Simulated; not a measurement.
A relaxation of cell and atoms of ZnGeAs2 as one 8-atom ordering (Pmn2_1) on the wurtzite lattice with a PAW code, at the level r2SCAN+rVV10. The starting cell comes from a relaxation with PBEsol.

```yaml
crystal:
  lattice:
    - [4.0100425507, 0.0, 0.0]
    - [0.0, 6.8810740195, 0.0]
    - [0.0, 0.0, 6.5374061866]
  atoms:
    - { symbol: Zn, position: [0.0, 0.0672266028, -0.0118229498] }
    - { symbol: Ge, position: [0.5, 0.5918229282, 0.0130464768] }
    - { symbol: Zn, position: [0.5, 0.9327733972, 0.4881770502] }
    - { symbol: Ge, position: [0.0, 0.4081770718, 0.5130464768] }
    - { symbol: As, position: [0.0, 0.0775940883, 0.6215207594] }
    - { symbol: As, position: [0.5, 0.5965368848, 0.6272557136] }
    - { symbol: As, position: [0.5, 0.9224059117, 0.1215207594] }
    - { symbol: As, position: [0.0, 0.4034631152, 0.1272557136] }
kpoints:
  mp_grid: { grid: [6, 4, 4] }
hamiltonian:
  xc: r2scan
  dispersion: rvv10
scf:
  occupations: { method: fermi_dirac, width: 0.03 }
relax:
  f_tol: 0.01
  cell: {}
  max_steps: 120
output:
  write_density: true
  write_potential: true
  elf: true
  volumetric_format: npy
```

The trajectory has 5 recorded frames, each with positions in Å and forces in eV/Å. Some frames, the last among them, repeat a geometry solved again on a basis re-selected at its cell; pressure is positive in compression.

Step 1: energy 0.0 meV/atom from step 1, largest force component 0.154 eV/Å, pressure -0.25 GPa
```xyz
8
Lattice="4.0100 0.0000 0.0000 0.0000 6.8811 0.0000 0.0000 0.0000 6.5374" Properties=species:S:1:pos:R:3:forces:R:3 pbc="T T T"
Zn    0.0000    0.4626   -0.0773    0.0000   -0.0374   -0.0172
Ge    2.0050    4.0724    0.0853    0.0000    0.0928   -0.0067
Zn    2.0050    6.4185    3.1914    0.0000    0.0374   -0.0172
Ge    0.0000    2.8087    3.3540    0.0000   -0.0928   -0.0067
As    0.0000    0.5339    4.0631    0.0000    0.1540   -0.0284
As    2.0050    4.1048    4.1006    0.0000   -0.0916    0.0524
As    2.0050    6.3471    0.7944    0.0000   -0.1540   -0.0284
As    0.0000    2.7763    0.8319    0.0000    0.0916    0.0524
```

Q: Estimate where the relaxation ends.

A:
Step 2: energy -0.5 meV/atom from step 1, largest force component 0.031 eV/Å, pressure -0.01 GPa
```xyz
8
Lattice="3.9939 0.0000 0.0000 0.0000 6.8738 0.0000 0.0000 0.0000 6.5529" Properties=species:S:1:pos:R:3:forces:R:3 pbc="T T T"
Zn    0.0000    0.4626   -0.0788    0.0000   -0.0050   -0.0094
Ge    1.9970    4.0713    0.0787    0.0000    0.0185    0.0209
Zn    1.9970    6.4113    3.1976    0.0000    0.0050   -0.0094
Ge    0.0000    2.8025    3.3552    0.0000   -0.0185    0.0209
As    0.0000    0.5448    4.0757    0.0000    0.0311   -0.0118
As    1.9970    4.0923    4.1155    0.0000    0.0052    0.0002
As    1.9970    6.3291    0.7992    0.0000   -0.0311   -0.0118
As    0.0000    2.7816    0.8391    0.0000   -0.0052    0.0002
```

Step 3: energy -0.6 meV/atom from step 1, largest force component 0.010 eV/Å, pressure +0.02 GPa
```xyz
8
Lattice="3.9899 0.0000 0.0000 0.0000 6.8876 0.0000 0.0000 0.0000 6.5452" Properties=species:S:1:pos:R:3:forces:R:3 pbc="T T T"
Zn    0.0000    0.4617   -0.0797    0.0000   -0.0085   -0.0092
Ge    1.9949    4.0773    0.0816    0.0000   -0.0100    0.0014
Zn    1.9949    6.4259    3.1929    0.0000    0.0085   -0.0092
Ge    0.0000    2.8102    3.3542    0.0000    0.0100    0.0014
As    0.0000    0.5534    4.0680    0.0000    0.0000    0.0060
As    1.9949    4.1044    4.1117    0.0000   -0.0032    0.0018
As    1.9949    6.3342    0.7954    0.0000    0.0000    0.0060
As    0.0000    2.7832    0.8391    0.0000    0.0032    0.0018
```

Step 4: energy -0.6 meV/atom from step 1, largest force component 0.006 eV/Å, pressure 0.00 GPa
```xyz
8
Lattice="3.9904 0.0000 0.0000 0.0000 6.8874 0.0000 0.0000 0.0000 6.5464" Properties=species:S:1:pos:R:3:forces:R:3 pbc="T T T"
Zn    0.0000    0.4582   -0.0813    0.0000   -0.0060   -0.0021
Ge    1.9952    4.0741    0.0826    0.0000   -0.0060   -0.0029
Zn    1.9952    6.4292    3.1918    0.0000    0.0060   -0.0021
Ge    0.0000    2.8133    3.3558    0.0000    0.0060   -0.0029
As    0.0000    0.5561    4.0682    0.0000   -0.0037    0.0032
As    1.9952    4.1070    4.1134    0.0000   -0.0012    0.0018
As    1.9952    6.3313    0.7951    0.0000    0.0037    0.0032
As    0.0000    2.7804    0.8403    0.0000    0.0012    0.0018
```

Step 5: energy -0.6 meV/atom from step 1, largest force component 0.006 eV/Å, pressure 0.00 GPa
```xyz
8
Lattice="3.9904 0.0000 0.0000 0.0000 6.8874 0.0000 0.0000 0.0000 6.5464" Properties=species:S:1:pos:R:3:forces:R:3 pbc="T T T"
Zn    0.0000    0.4582   -0.0813    0.0000   -0.0060   -0.0021
Ge    1.9952    4.0741    0.0826    0.0000   -0.0061   -0.0029
Zn    1.9952    6.4292    3.1918    0.0000    0.0060   -0.0021
Ge    0.0000    2.8133    3.3558    0.0000    0.0061   -0.0029
As    0.0000    0.5561    4.0682    0.0000   -0.0037    0.0032
As    1.9952    4.1070    4.1134    0.0000   -0.0012    0.0018
As    1.9952    6.3313    0.7951    0.0000    0.0037    0.0032
As    0.0000    2.7804    0.8403    0.0000    0.0012    0.0018
```

In 4 steps the volume changed by -0.3 %; between the first SCF and the last, each on a basis chosen for its cell, the energy fell by 0.6 meV an atom. Final cell: space group Pmn2_1 (No. 31), orthorhombic; conventional cell a = 3.990 Å, b = 6.887 Å, c = 6.546 Å, 22.49 Å³ an atom. Around Zn lie 4 As at 2.40–2.50 Å; around Ge lie 4 As at 2.37–2.52 Å; around As lie 1 Ge at 2.37 Å and 3 Zn at 2.40 Å; around As lie 3 Ge at 2.50–2.52 Å and 1 Zn at 2.50 Å.

Run as `dft run input.yaml --threads 4 --pin off --max-ram 4608MiB --backend cpu --events-out ev --progress --plain --runs-dir out`. Wall time 110 s on 4 threads of Arm Neoverse V2, on a shared host, load about 0.4 per core; peak host memory 1.3 GiB.

No spin polarisation. The prototype was imposed, so other structures may be more stable.
